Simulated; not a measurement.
**Is this NdC2 structure stable?**

The cell was reached from a generator's guess, though it ends in a space group that the Crystallography Open Database lists for this formula.

The calculation used DFT PBE, scalar-relativistic, plane waves, PAW, and for the lanthanide a 4f-in-core norm-conserving potential. The final run on the 3-atom cell used 660 eV, a Γ-centred 16×16×16 mesh, 0.10 eV smearing and no spin polarisation.

```cif
data_structure
_symmetry_space_group_name_H-M 'P 1'
_symmetry_Int_Tables_number 1
_cell_length_a 4.2195
_cell_length_b 4.2195
_cell_length_c 4.2195
_cell_angle_alpha 125.853
_cell_angle_beta 125.853
_cell_angle_gamma 80.130
_cell_volume 47.64
loop_
_atom_site_label
_atom_site_type_symbol
_atom_site_fract_x
_atom_site_fract_y
_atom_site_fract_z
_atom_site_occupancy
Nd1 Nd 0.00000 0.00000 0.00000 1
C1 C 0.60032 0.60032 0.00000 1
C2 C 0.39968 0.39968 0.00000 1
```

The zero of energy is the elements' standard structures at the same level; no fitted shifts are applied.

Q: These tests were run: energy against the elements; phonons at Γ; elastic tensor. What do they show?

A:

| test | result |
| --- | --- |
| energy against the elements | −0.12 eV/atom |
| phonons at Γ | lowest optical mode 289 cm⁻¹ |
| elastic tensor | least eigenvalue 5 GPa |

It fails none of these tests outright. Other phases of the system weren't compared here, so this isn't yet thermodynamic stability. Phonons away from Γ weren't computed. Undecided: elastic tensor (its constants aren't firm against mesh and strain step).

An odd number of valence electrons (the lanthanide is held trivalent, its 4f shell in the core) allows no gap without spin; another valence of the lanthanide, a larger cell or a magnetic state could open one. The reference form of C is held partly by dispersion forces, which this level lacks. The run for the phonons used a 16×16×16 k mesh and Fermi–Dirac smearing of 0.15 eV. The run for the elastic tensor used a 16×16×16 k mesh and Fermi–Dirac smearing of 0.15 eV.

The lanthanide is trivalent by construction, without f bands, f moments or other valences. The reference runs of the other elements, and any phases without the lanthanide, used 420 eV, which shifts energies against them by under 10 meV/atom. The lanthanide's reference is the lowest of its hcp, dhcp and fcc cells.

Wall-clock times, where recorded: PBE single point (3 atoms), 4.7 s; PBE cell relaxation (2 runs, 3 atoms), 62 s to 1.9 min each; PBE phonon run, 9 min; PBE elastic-constant run (3 atoms), 22 min. They ran on one thread of Arm Neoverse V2. Launch command: `dft run input.yaml --threads 1 --pin off --max-ram 2560MiB --backend cpu --events-out ev --progress --plain --runs-dir out`. This isn't a like-for-like benchmark. The hosts were shared with other jobs. The program was a development build.
